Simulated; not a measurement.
All numbers below come from DFT PBE, scalar-relativistic, plane waves, PAW. All cells share a 420 eV cutoff and Γ-centred k meshes spaced at most about 0.3 Å⁻¹ (about 0.25 or finer for metals, 2π included). Spin is collinear in cells that carry moments; the others ran without spin or lost their moments.

Temperature and zero-point effects are left out.

Two relaxed structures of CoW₃:

A. (no moments)

```cif
data_structure
_symmetry_space_group_name_H-M 'P4/mmm'
_symmetry_Int_Tables_number 123
_cell_length_a 2.6844
_cell_length_b 2.6844
_cell_length_c 8.2072
_cell_angle_alpha 90.000
_cell_angle_beta 90.000
_cell_angle_gamma 90.000
_cell_volume 59.14
loop_
_atom_site_label
_atom_site_type_symbol
_atom_site_symmetry_multiplicity
_atom_site_Wyckoff_symbol
_atom_site_fract_x
_atom_site_fract_y
_atom_site_fract_z
_atom_site_occupancy
Co1 Co 1 a 0.00000 0.00000 0.00000 1
W1 W 2 h 0.50000 0.50000 0.22125 1
W2 W 1 b 0.00000 0.00000 0.50000 1
```

B. (parallel moments up to 1.4 μB)

```cif
data_structure
_symmetry_space_group_name_H-M 'P4/mmm'
_symmetry_Int_Tables_number 123
_cell_length_a 4.3230
_cell_length_b 4.3230
_cell_length_c 3.2053
_cell_angle_alpha 90.000
_cell_angle_beta 90.000
_cell_angle_gamma 90.000
_cell_volume 59.90
loop_
_atom_site_label
_atom_site_type_symbol
_atom_site_symmetry_multiplicity
_atom_site_Wyckoff_symbol
_atom_site_fract_x
_atom_site_fract_y
_atom_site_fract_z
_atom_site_occupancy
Co1 Co 1 a 0.00000 0.00000 0.00000 1
W1 W 1 c 0.50000 0.50000 0.00000 1
W2 W 2 e 0.50000 0.00000 0.50000 1
```

Task: Which would you expect to be lower, and how large is the difference?

Result: A is lower, by 34 meV/atom. A has Co and W ordered on fcc sites, space group P4/mmm (No. 123), 14.8 Å³/atom and no gap on its mesh; B has Co and W ordered on bcc sites, space group P4/mmm (No. 123), 15.0 Å³/atom and no gap. Counting all near atoms (those within 1.25 times the shortest distance at each site; a plus sign parts nearer from farther groups; a slash parts the counts of unlike sites), A has Co 12, W 4+8/8+4 and B has Co 8+6, W 8+6. Their magnetic states differ too. Even the lower one lies +0.17 eV/atom against the reference forms of the elements (uncorrected), so neither is stable at this level. In A, Co has 8 W at 2.63 Å and 4 Co at 2.68 Å; around W on a site of symmetry 4mm lie 4 Co at 2.63 Å, 4 W at 2.68 Å and 4 W at 2.97 Å; around W on a site of symmetry 4/mmm lie 4 W at 2.68 Å and 8 W at 2.97 Å. In B, Co is surrounded by 8 W at 2.69 Å, 4 W at 3.06 Å and 2 Co at 3.21 Å; W on a site of symmetry 4/mmm is surrounded by 8 W at 2.69 Å, 4 Co at 3.06 Å and 2 W at 3.21 Å; W on a site of symmetry mmm has 4 Co at 2.69 Å, 4 W at 2.69 Å and 6 W at 3.06–3.21 Å. Both come from invented guesses. Shaken at random and relaxed again, B came back.

Spin–orbit coupling, which can matter for W, is left out. Another magnetic order may lie lower. Cells without such a test can be saddle points.

The fcc-derived ordering wins although tungsten itself is bcc. Band filling is a probable reason: cobalt brings more valence electrons than tungsten and moves the average d count away from the half-filled region where bcc is strongly favoured, towards that of the close-packed metals. The preference is modest, and A is far from ideal fcc. Its layers share one square net, which stretches Co–Co contacts and squeezes in-plane W–W contacts to 2.68 Å, while the W layers move apart to give W–W distances of 2.97 Å. This suggests that size mismatch takes back part of the gain from close packing.

The moments in B fit its longer Co–W contacts, 2.69 Å against 2.63 Å in A, since weaker d–d hybridisation favours exchange splitting, though the different Co–Co contacts may matter as well. The energy of +0.17 eV/atom for A agrees with the known Co–W system, whose intermetallics are richer in cobalt. The comparison therefore ranks two unfavourable orderings and doesn't identify a likely compound.
